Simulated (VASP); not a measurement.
# MgS: band structure

MgS, Fm-3m (no. 225), 2 atoms in the cell. TB-mBJ; PAW potentials S, Mg (PBE set).

What the run is for: bands; k points a path segment: 32; Route: KPOINTS_OPT.

## Input

INCAR.step1:
```
SYSTEM = MgS
ALGO = Normal
EDIFF = 1E-7
EFERMI = MIDGAP
ENCUT = 520
GGA = PE
GGA_COMPAT = .False.
ISMEAR = 0
LASPH = .True.
LCHARG = .False.
LREAL = .False.
LWAVE = .True.
NBANDS = 26
NELM = 120
PREC = Accurate
SIGMA = 0.03
```

INCAR.step2, as INCAR.step1 but for:
```
- GGA = PE
- LWAVE = .True.
+ ISTART = 1
+ LMIXTAU = .True.
+ LWAVE = .False.
+ METAGGA = MBJ
```

KPOINTS:
```
Automatic mesh
0
Gamma
  9 9 9
  0 0 0
```

KPOINTS_OPT:
```
path GXWKGLUWLK,UX
32
line-mode
reciprocal
 0.0000000000  0.0000000000  0.0000000000  G
 0.5000000000  0.0000000000  0.5000000000  X

 0.5000000000  0.0000000000  0.5000000000  X
 0.5000000000  0.2500000000  0.7500000000  W

 0.5000000000  0.2500000000  0.7500000000  W
 0.3750000000  0.3750000000  0.7500000000  K

 0.3750000000  0.3750000000  0.7500000000  K
 0.0000000000  0.0000000000  0.0000000000  G

 0.0000000000  0.0000000000  0.0000000000  G
 0.5000000000  0.5000000000  0.5000000000  L

 0.5000000000  0.5000000000  0.5000000000  L
 0.6250000000  0.2500000000  0.6250000000  U

 0.6250000000  0.2500000000  0.6250000000  U
 0.5000000000  0.2500000000  0.7500000000  W

 0.5000000000  0.2500000000  0.7500000000  W
 0.5000000000  0.5000000000  0.5000000000  L

 0.5000000000  0.5000000000  0.5000000000  L
 0.3750000000  0.3750000000  0.7500000000  K

 0.6250000000  0.2500000000  0.6250000000  U
 0.5000000000  0.0000000000  0.5000000000  X
```

POSCAR:
```
MgS
1.0
    0.0000000000      2.6016500000      2.6016500000
    2.6016500000      0.0000000000      2.6016500000
    2.6016500000      2.6016500000      0.0000000000
S Mg
1 1
Direct
    0.5000000000      0.5000000000      0.5000000000
    0.0000000000      0.0000000000      0.0000000000
```

Commands (each step's output is kept before the next begins):
```
cat potpaw_PBE.64/S/POTCAR potpaw_PBE.64/Mg/POTCAR > POTCAR
cp INCAR.step1 INCAR
mpirun -np 1 vasp_std > vasp.out
cp INCAR.step2 INCAR
mpirun -np 1 vasp_std > vasp.out
```

## Result

- Smallest gap over path and mesh (eV): 4.003
- Fermi level (eV): 5.475

VASP 6.6.1 took 176 s on 1 core (AMD EPYC 9R45 (Zen 5)), a shared host.
